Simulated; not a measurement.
Theory: DFT PBE, scalar-relativistic, plane waves, PAW. Settings: cutoff 420 eV, Γ-centred meshes spaced at most about 0.3 Å⁻¹, and about 0.25 Å⁻¹ or finer for metals (2π included), Gaussian smearing. No spin polarisation.

These are static total energies at zero pressure.

Two relaxed structures of Ba3Cd:

A.

```xyz
8
Lattice="7.2434 0.0000 0.0000 0.0000 7.2434 0.0000 0.0000 0.0000 7.2434" Properties=species:S:1:pos:R:3 pbc="T T T"
Ba    0.0000    3.6217    1.8109
Ba    0.0000    3.6217    5.4326
Ba    1.8109    0.0000    3.6217
Ba    5.4326    0.0000    3.6217
Ba    3.6217    5.4326    0.0000
Ba    3.6217    1.8109    0.0000
Cd    0.0000    0.0000    0.0000
Cd    3.6217    3.6217    3.6217
```

B.

```xyz
4
Lattice="0.0000 4.4990 4.4990 4.4990 0.0000 4.4990 4.4990 4.4990 0.0000" Properties=species:S:1:pos:R:3 pbc="T T T"
Ba    6.7485    6.7485    6.7485
Ba    4.4990    4.4990    4.4990
Ba    2.2495    2.2495    2.2495
Cd    0.0000    0.0000    0.0000
```

Question: Which is lower in energy, and by how much?

Answer: B is lower, by 9 meV/atom. A has the A15 type, space group Pm-3n (No. 223), 47.5 Å³/atom and no gap on its mesh; B has the BiF3 (D0_3) type, space group Fm-3m (No. 225), 45.5 Å³/atom and no gap. Counting all near atoms (those within 1.25 times the shortest distance at each site; a plus sign parts nearer from farther groups), A has Ba 2+12, Cd 12 and B has Ba 8+6, Cd 8+6. The denser one is the lower, and pressure would at first widen the difference. In A, around Ba lie 2 Ba at 3.62 Å, 4 Cd at 4.05 Å and 8 Ba at 4.44 Å; around Cd lie 12 Ba at 4.05 Å. In B, Ba on a site of symmetry -43m is surrounded by 4 Ba at 3.90 Å, 4 Cd at 3.90 Å and 6 Ba at 4.50 Å; Ba on a site of symmetry m-3m is surrounded by 8 Ba at 3.90 Å and 6 Cd at 4.50 Å; around Cd lie 8 Ba at 3.90 Å and 6 Ba at 4.50 Å. Both come from invented guesses. The lowest form computed isn't among them: it has the Cu3Au (L1_2) type, space group Pm-3m (No. 221), 47.4 Å³/atom and lies 20 meV/atom below the best shown.

For metals, differences of a few meV/atom aren't resolved. Cells relaxed within their symmetry can be saddle points. Some structure types and database cells were kept out of the candidates from the start, so a known form may be missing.
